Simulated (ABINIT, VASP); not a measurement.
This is a calculation of TePt for ABINIT 10.8.3 (patched build). Atoms were shifted at random by some hundredths of an Å from the given cell, which wasn't relaxed again for these runs. The cell comes from a database or a generator and needn't be the stable form of this composition.

The input run.abi:

```
# Pseudopotentials
pp_dirpath "./"
pseudos "Pt.GGA_PBE-JTH.xml, Te.GGA_PBE-JTH.xml"

# Structure
acell 3*1.0
rprim
     0.0000000000     6.1322416823     6.1322416823
     6.1322416823     0.0000000000     6.1322416823
     6.1322416823     6.1322416823     0.0000000000
ntypat 2
znucl 78 52
natom 2
typat 1 2
xred
     0.0022910000    -0.0002910000     0.0013570000
     0.2432030000     0.2425970000     0.2648540000
chkprim 0
chksymtnons 0
tolsym 1.0e-6

# Plane-wave basis
ecut 16.0
pawecutdg 32.0
pawxcdev 0

# k points
kptopt 1
ngkpt 7 7 7
nshiftk 1
shiftk 0.0 0.0 0.0

# Exchange and correlation
ixc 11

# Bands and occupations
nband 12
occopt 3
tsmear 0.00183747

# SCF cycle
nstep 100
tolvrs 1.0e-9

# Output
iomode 3
prtwf 0
prteig 0
prtebands 0
prtden 1
prtvha 1
prtvclmb 1
prtpot 1
```

Potentials or basis: JTH PAW PBE v2.0.

Launch:

```bash
$ abinit run.abi > log 2>&1
```

Q: Set up the same calculation for VASP 6.6.1. Potentials or basis there: PBE PAW files Pt, Te, 520 eV.

A: As run (cutoffs and basis follow the program's own potentials, and thresholds, step limits or extra output files can differ):

The input INCAR:

```
ALGO     = Normal         # electronic algorithm
EDIFF    = 1E-7           # SCF threshold, eV
ENCUT    = 520            # plane-wave cutoff, eV
GGA      = PE             # functional
ISIF     = 2              # what is computed and relaxed
ISMEAR   = -1             # smearing method
LASPH    = True           # aspherical terms in the spheres
LCHARG   = False          # write CHGCAR
LREAL    = False          # projectors in reciprocal space
LWAVE    = False          # write WAVECAR
NBANDS   = 15             # bands
NELM     = 60             # most SCF steps
PREC     = Accurate       # precision mode
SIGMA    = 0.05           # smearing width, eV
```

The input KPOINTS:

```
k-points
0
Gamma
  7 7 7
```

File POSCAR:

```
TePt
1.0
    0.0000000000      3.2450425500      3.2450425500
    3.2450425500      0.0000000000      3.2450425500
    3.2450425500      3.2450425500      0.0000000000
Pt Te
1 1
Direct
    0.0022910000     -0.0002910000      0.0013570000
    0.2432030000      0.2425970000      0.2648540000
```

Potentials or basis: VASP PAW PBE potentials, release 64 (Pt, Te).

Launch:

```console
$ cat potpaw_PBE.64/Pt/POTCAR potpaw_PBE.64/Te/POTCAR > POTCAR
$ mpirun -np 1 vasp_std > vasp.out
```

Both were run:

|  | ABINIT | VASP |
| --- | --- | --- |
| Pressure | -9.9 GPa | -10.5 GPa |
| Largest force | 0.163 eV/Å | 0.140 eV/Å |

Pressure is positive in compression.

Wall times: PBE single point in ABINIT, 2 min on one thread of Arm Neoverse V1. The times give a sense of scale, and aren't a controlled comparison. The hosts were shared with other jobs.
